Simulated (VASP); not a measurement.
# PbF₂, surface energy: which settings are enough?

PbF₂, slab, 12 atoms in the cell. SCAN; PAW potentials Pb_d, F (PBE set). VASP 6.6.1.

Wanted: surface energy, atoms not relaxed within 0.02 J/m²; face levels within 0.04 eV.

Crystal: PbF2, Fm-3m; k-point spacing in the plane (1/Å): 0.35; Face: (1 1 0); Atomic planes: 4.

Face levels: vacuum level at each face, counted from the middle of the gap.

## Vacuum (Å)

| Vacuum (Å) | Surface energy, atoms not relaxed (J/m²) | Face levels, largest deviation (eV) |
|---|---|---|
| 5 | 0.455 | 0.023 |
| 7 | 0.469 | 0.025 |
| 9 | 0.470 | 0.000 |
| 12 | 0.470 | 0.001 |
| 15 (reference) | 0.469 | 0.000 |

Chosen: 9, the loosest value from which every tighter one stays within half of the tolerance.

## The input

INCAR.step1:
```
SYSTEM = PbF2
  PREC = Accurate
  ENCUT = 525
  EDIFF = 1E-6
  ISMEAR = 0
  SIGMA = 0.05
  LREAL = .FALSE.
  LASPH = .TRUE.
  ALGO = Normal
  NELM = 120
  LWAVE = .FALSE.
  LCHARG = .FALSE.
  METAGGA = SCAN
  LMIXTAU = .TRUE.
  KPAR = 4
```

INCAR.step2, as INCAR.step1 but for:
```
+ LVHAR = .TRUE.
+ LVACPOTAV = .TRUE.
+ LDIPOL = .TRUE.
+ IDIPOL = 3
+ DIPOL = 0.5 0.5 0.5
```

KPOINTS.step1:
```
Automatic mesh
0
Gamma
  5 4 26
  0 0 0
```

KPOINTS.step2:
```
Automatic mesh
0
Gamma
  5 4 1
  0 0 0
```

POSCAR.step1:
```
PbF2
1.0
    4.1719892136      0.0000000000      0.0000000000
    0.0000000000      5.9000837280      0.0000000000
    2.0859946068      2.9500418640      2.0859946068
Pb F
1 2
Direct
    0.0000000000      0.0000000000      0.0000000000
    0.5000000000      0.2500000000      0.0000000000
    0.5000000000      0.7500000000      0.0000000000
```

POSCAR.step2:
```
PbF2
1.0
    4.1719892136      0.0000000000      0.0000000000
    0.0000000000      5.9000837280      0.0000000000
    0.0000000000      0.0000000000     15.2579838213
Pb F
4 8
Direct
    0.2500000000      0.2500000000      0.2949275640
    0.7500000000      0.7500000000      0.4316425214
    0.2500000000      0.2500000000      0.5683574786
    0.7500000000      0.7500000000      0.7050724360
    0.7500000000      0.5000000000      0.2949275640
    0.7500000000      0.0000000000      0.2949275640
    0.2500000000      0.0000000000      0.4316425214
    0.2500000000      0.5000000000      0.4316425214
    0.7500000000      0.5000000000      0.5683574786
    0.7500000000      0.0000000000      0.5683574786
    0.2500000000      0.0000000000      0.7050724360
    0.2500000000      0.5000000000      0.7050724360
```

Commands (each step's output is kept before the next begins):
```
cat potpaw_PBE.64/Pb_d/POTCAR potpaw_PBE.64/F/POTCAR > POTCAR
cp INCAR.step1 INCAR
cp KPOINTS.step1 KPOINTS
cp POSCAR.step1 POSCAR
mpirun -np 4 vasp_std > vasp.out
rm WAVECAR CHG
cp INCAR.step2 INCAR
cp KPOINTS.step2 KPOINTS
cp POSCAR.step2 POSCAR
mpirun -np 4 vasp_std > vasp.out
```

Limits: The face is cut as in the bulk; no reconstruction is tried; the atoms keep their starting positions, so the number serves for convergence, not as the relaxed result; spin-orbit coupling, left out here, moves the band edges of Pb compounds by some tenths of an eV; band edges are those on the mesh, and even and odd meshes hold different points.

The chosen input took VASP 6.6.1 997 s on 4 cores (Intel Xeon Platinum 8259CL @ 2.50GHz (Skylake/Cascade Lake)), a shared host.

## An input that fails: vacuum of 2 to 3 Å, thinner than a layer of the crystal

What the run shows: the program warns: no field-free region found.

Vacuum (Å): 12 becomes 2.
